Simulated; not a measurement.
Computed with an electronic-structure code (plane waves, PAW, 420 eV cutoff): PBE, scalar-relativistic, no spin polarisation, Γ-centred 10×10×10 mesh, 0.05 eV Gaussian smearing; PAW files: the program's generated set soft_2.

The calculation on XS, where X is one element, gave:

```
Space group                                           : Pm-3m (No. 221)
Conventional cell                                     : a = 3.578 Å, b = 3.578 Å, c = 3.578 Å, α = 90.00°, β = 90.00°, γ = 90.00°
Volume                                                : 22.90 Å³/atom
Band gap                                              : zero (metallic)
Density of states at the Fermi level                  : 1.1 states/(eV·atom)
Bader charges                                         : X 1.30; S -1.30 e
f electrons (orthogonalised atomic orbitals)          : X 0.23
Formation energy from the elements (0 K, uncorrected) : -1.85 eV/atom
Bulk modulus (Birch–Murnaghan)                        : 77 GPa
Pressure derivative B0′                               : 4.1
```

Sites: X on 1a, S on 1b.

Task: Which element is X?
A. Ba
B. La
C. Cs
D. Pr

Result: B. X is La, so the compound is LaS.

The start was a prototype's sites filled with these elements. The Crystallography Open Database lists the compound in space group Fm-3m (rock salt), so this is a trial structure.

For elements this heavy, spin–orbit coupling would shift levels and gaps; it isn't included here. The cell is a metal with an odd number of electrons, and spin polarisation wasn't tried.

Cost: 8 of the runs behind this (PBE single point; inputs of 2 atoms) took 1.1 to 7.1 s of wall time each (median 1.4 s), on 2 threads of Arm Neoverse V1. Launch command: `dft run input.yaml --threads 2 --pin off --max-ram 2662MiB --backend cpu --events-out ev --progress --plain --runs-dir out`. The hosts were shared with other jobs. The program was a development build.
